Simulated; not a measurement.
Crystal: Re, fcc type, 1 atom in the cell.

The calculation used r²SCAN, all-electron LAPW, scalar-relativistic with a first-order correction to Dirac's equation for the inner shells Re 4p, Re 4d and those below them, point nucleus (development build).

k-mesh 15×15×15 Γ-centred; Fermi–Dirac smearing of 0.1 eV; no spin polarisation; no spin–orbit coupling.

| V (Å³/atom) | a (Å) | E − E(min) (meV/atom) | P (GPa) |
| --- | --- | --- | --- |
| 13.817 | 3.8091 | 81.54 | 29.41 |
| 14.267 | 3.8500 | 20.92 | 14.12 |
| 14.718 | 3.8902 | 0.00 | 1.12 |
| 15.168 | 3.9295 | 12.74 | -9.90 |
| 15.619 | 3.9680 | 54.13 | -19.25 |

(1) Fit a third-order Birch–Murnaghan equation of state to the energies.

Answers

(1) V₀ = 14.761 Å³/atom (a₀ = 3.894 Å), B₀ = 386 GPa, B₀′ = 4.34.

This cubic structure is a model: it isn't the usual form of the substance at ambient conditions, and such phases are metastable or hypothetical.
